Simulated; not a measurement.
# Si (P6/mmm): settings compared, part 2 of 2

## (4) Relaxation of cell and atoms, PBE

Contents of input.yaml:

```yaml
crystal:
  lattice:
    - [4.12095, 0.0, 0.0]
    - [-2.06047, 3.56885, 0.0]
    - [0.0, 0.0, 2.65479]
  atoms:
    - { symbol: Si, position: [0.33333, 0.66667, 0.5] }
    - { symbol: Si, position: [0.66667, 0.33333, 0.5] }
hamiltonian:
  xc: pbe
  pseudopotentials: { kind: paw }
kpoints:
  mp_grid: { grid: [8, 8, 10] }
scf:
  occupations: { method: fermi_dirac, width: 0.05 }
output:
  forces: true
  stress: true
  eigenvalues: true
  write_density: true
  write_potential: true
  elf: true
  volumetric_format: npy
relax:
  f_tol: 0.01
  max_steps: 40
  cell: { stress_tol: 0.05 }
```

Potentials or basis: built-in PAW.

Launch:

```sh
> dft run input.yaml --threads 2 --pin off --max-ram 5632MiB --backend cpu --events-out ev --progress --plain --runs-dir out
```

Log:

```text
Warning: the atoms were moved onto the symmetric positions of the space group found under crystal.symmetry.tolerance 1.0e-5 (fractional; no operation is sought that the atoms, as they stand in a round, miss by more than twice it, and no atom is moved by as much as it), and the run uses the moved positions. Before a round's move an operation carried an atom to 4.12e-5 Å from where it should land, the largest such distance. Atom 0 (counting from 0) moved farthest, by 2.38e-5 Å; the longest move in fractions of the cell, of whichever atom, is 0.47 of the tolerance, in 1 round. To run the atoms as typed, lower crystal.symmetry.tolerance until the operations that they miss are no longer found, or set crystal.symmetry.detect: false (a key that needs symmetry detection or time reversal refuses this as the deck is read). The positions used, in the order of the run's atom list: position: [0.3333333333333333, 0.6666666666666666, 0.5]; position: [0.6666666666666666, 0.3333333333333333, 0.5]; The lattice was moved too: crystal.lattice keeps the space group found at crystal.symmetry.tolerance 1.0e-5 only nearly: the operation that it misses by the most changes a squared length by the fraction 2.80e-6. The run uses the lattice that is a stretch of the typed one, with no rotation, onto the one that keeps every operation to a double's rounding (on a very oblique basis the stretch itself rounds by more); the deck's lattice vector that moved farthest moved by 3.26e-6 Å. To run the lattice as typed, set crystal.symmetry.tolerance under 1.33e-7, the least fraction by which an operation that the lattice misses changes a squared length (the same key also sets how far an atom may lie from its image, so lowering it can lose operations that the atoms keep only within it), or set crystal.symmetry.detect: false, as for the atoms. crystal.lattice made exact, in Å and degrees: [[4.120951508198683, -2.8867513457604425e-6, 0.0], [-2.0604732540993416, 3.5688501372395285, 0.0], [0.0, 0.0, 2.65479]]. Pasted over the deck's crystal.lattice, beside positions in fractional coordinates, it runs the same cell (given as lengths and angles, that cell in the form's own orientation, a rigid turn of the misfit's size from the one run here, for which a checkpoint.post_process_only pass over this run's state can be refused: where this run relaxes nothing, give such a pass this deck's own crystal.lattice, as typed; behind a relaxation, as crystal.lattice, the state's own cell, identity.cell in its checkpoint.json), and a matrix so pasted ends this notice, except on a very skew basis of the lattice, where the rounding of the pasted numbers themselves can read as a misfit: the cell is then moved again, and that move is told again. The lattice as run is in this notice's lattice.as_run_ang field (Run.prep()["deck_notices"] in Python, the deck_notice line of an events file, deck_notices of dft run --dry-run=json, or deck_notices in record.json in the deck's checkpoint.write directory).
Warning: RAYON_NUM_THREADS=2 ignored (pool sized by the plan → 2); use --threads N
Engine: dft, aarch64-unknown-linux-gnu
Pseudopotentials: kind: paw
Pseudopotential: Si, paw, valence charge 4, recommended cutoff 420 eV (normal), Si.paw
Functional definition: PBE
  parameter kappa = 0.804
  parameter beta = 0.06672455060314922
  exchange = pbe_x(kappa = kappa, mu = beta*pi^2/3)
  correlation = pbe_c(beta = beta)
Crystal: 2 atoms, lattice volume = 39.044 Å³
Basis set: ecut = 420 eV, 765 PW (Γ), exchange–correlation on 60×60×36 points (8 copies of the dense FFT grid, shifted against one another)
Bands: 8, of which v1, the nominal top of the filled ones, is band 4 counted from 1 (3 counted from 0)
Symmetry: 24 space group operations
Space group: P6/mmm (ITA 191), of the structure as read, at distance tolerance 3.4e-5 Å
k-points: 60 of 640
Non-local potential: Si, projectors of the file, l = 0: 2, l = 1: 2, l = 2: 2
PAW form: soft (Blöchl's): semilocal exchange-correlation on the pseudo side does not see the compensation charge
PAW one-centre angular grid: Si, 110 points (default); XC on 64 Gauss nodes
Initial density: superposition of atomic densities (neutral atoms: chi_scale 0, normalization atom), corrected by the library's trained network
Initial wavefunctions: pseudopotential atomic-orbital guess
Functional: x = pbe(κ = 0.804, μ = 0.2195149727645171), c = pbe(β = 0.06672455060314922)
SCF iter   1: F=—  HF=-1270.862157 eV  |F-HF|=—  |Δ(HF+E_count)|=         —  Δρ=4.56e-3  dr2=9.01e-3  ethr=1.77e-3  ⟨swp⟩=6.0  Hψ=4124  notcnv=0
preconditioner: auto → none  [insulator: Δε(μ)=0.167 eV  Ē_g=9.353 eV  σ=0.050 eV  W_gap=0.60  n_scr=6 (ndim 8)  ℏωp=16.8 eV  f_vac=0.000  D(μ)=0.73/eV (n_scr^D=6)  ε∞_Penn≈4.2]
[... 49 lines left out ...]
  E_xc         = -110.196906
  E_vxc        = -93.210326  (∫ρ·V_xc dr)
  E_paw        = -1024.980083  (= ΣΔE_a)
  E_vpaw       = -4.407912  (= ΣTr[D̂ρ^β])
  E_aug_tail   = 0.000013  (compensation charges beyond the density's cutoff)
  E_ewald      = -231.266510
  E_smearing   = -0.006255  (= −TS)
  E_closure    = 0.000000  (closes the sum)
  Σ components = -1270.859874   (vs F -1270.859874, Δ=0.00e0)
--- Forces (eV/Å), atoms counted from 1 ---
  atom   1  Si     0.00000000    -0.00000000    -0.00000000
  atom   2  Si    -0.00000000     0.00000000     0.00000000
  max |Σ_I F_I| component: 9.25e-18 eV/Å
--- Stress (GPa, compression-positive) ---
        0.035408      -0.000000       0.000000
       -0.000000       0.035408       0.000000
        0.000000       0.000000       0.020196
  P = ⅓ Tr σ = 0.0303 GPa (0.303 kbar)
--- Band table (eV; the first three rows and the last of 60) ---
  k-point 0: bands = ["-5.7268", "3.7103", "3.7103", "3.8024", "7.8325", "7.8325", "12.1518", "13.0411"]
  k-point 1: bands = ["-5.5276", "3.8784", "3.8784", "4.0002", "8.0129", "8.0129", "10.1564", "12.9333"]
  k-point 2: bands = ["-4.9350", "4.3696", "4.3696", "4.5879", "7.1387", "8.5434", "8.5434", "13.5378"]
  k-point 59: bands = ["0.5490", "1.3120", "2.8093", "3.5409", "4.3378", "8.8592", "12.1543", "14.3916"]
--- Relaxed structure (3 steps of the walk, 3 accepted, 1 SCFs on fresh bases) ---
  F+E_penalty+E_count = -1270.85987432 eV   max|allowed force component| = 1.203e-16 eV/Å   (the final SCF, on the basis selected at the relaxed cell)
  cell:  # Å, volume = 39.0341 Å³
    - [4.124995921480276, -2.889584481617833e-6, 0.0]
    - [-2.0624954582865707, 3.5723527033013593, 0.0]
    - [0.0, 0.0, 2.648902568310733]
  atoms:
    - { symbol: Si, position: [0.3333333333333333, 0.6666666666666665, 0.5] }
    - { symbol: Si, position: [0.6666666666666665, 0.33333333333333326, 0.5] }
```

Wall time 3.2 s (2 threads of Arm Neoverse V1, shared host); peak memory 0.29 GiB.

Results:

- Free energy: -1270.8599 eV
- Relaxed volume: 19.52 Å³/atom
- Relaxed cell: a = 4.125 Å, b = 4.125 Å, c = 2.649 Å, α = 90.00°, β = 90.00°, γ = 120.00°
- Space group after relaxing (to 0.05 Å): P6/mmm (No. 191)
- Energy gained by relaxing: 0.1 meV/atom
- Ionic steps: 4
- Pressure after relaxing: 0.0 GPa
- Band gap on the k mesh: none (metal or under the smearing width)

Step by step:
| step | energy change (eV) | largest force (eV/Å) | volume (Å³) |
| --- | --- | --- | --- |
| 1 | 0.0000 | 0.0000 | 39.04 |
| 2 | -0.0002 | 0.0000 | 39.00 |
| 3 | -0.0002 | 0.0000 | 39.03 |
| 4 | -0.0002 | 0.0000 | 39.03 |

Final structure:
```xyz
2
Lattice="4.1250 0.0000 0.0000 -2.0625 3.5724 0.0000 0.0000 0.0000 2.6489" Properties=species:S:1:pos:R:3 pbc="T T T"
Si    0.0000    2.3816    1.3245
Si    2.0625    1.1908    1.3245
```

Caveat: the plane-wave basis is chosen anew once the cell has moved, so the energies of steps on either side of that aren't comparable.

## (5) Overview

| task | level | cell | smearing | target pressure (GPa) | gap on the mesh (eV) | pressure (GPa) |
| --- | --- | --- | --- | --- | --- | --- |
| relaxation of cell and atoms | PBEsol | relaxed to 30 GPa | fermi-dirac 0.05 eV | 30 | none | 30.0 |
| single point | PBE | as given | gaussian 0.011 eV | - | none | 0.0 |
| relaxation of cell and atoms | PBE | relaxed | fermi-dirac 0.05 eV | - | none | 0.0 |

Alike in all rows: potentials or basis built-in PAW; no spin polarisation; k mesh 8 × 8 × 10; cutoff (eV) 420.

Caveats: the plane-wave basis is chosen anew once the cell has moved, so the energies of steps on either side of that aren't comparable (some runs); the volume moved by over 15 % (some runs); the PAW data sets come from PBE, with cores solved anew for the run's functional, which leaves a small shift of forces and pressure (some runs).

Total energies depend on the potentials used, so only differences within one code and one set of settings carry meaning.
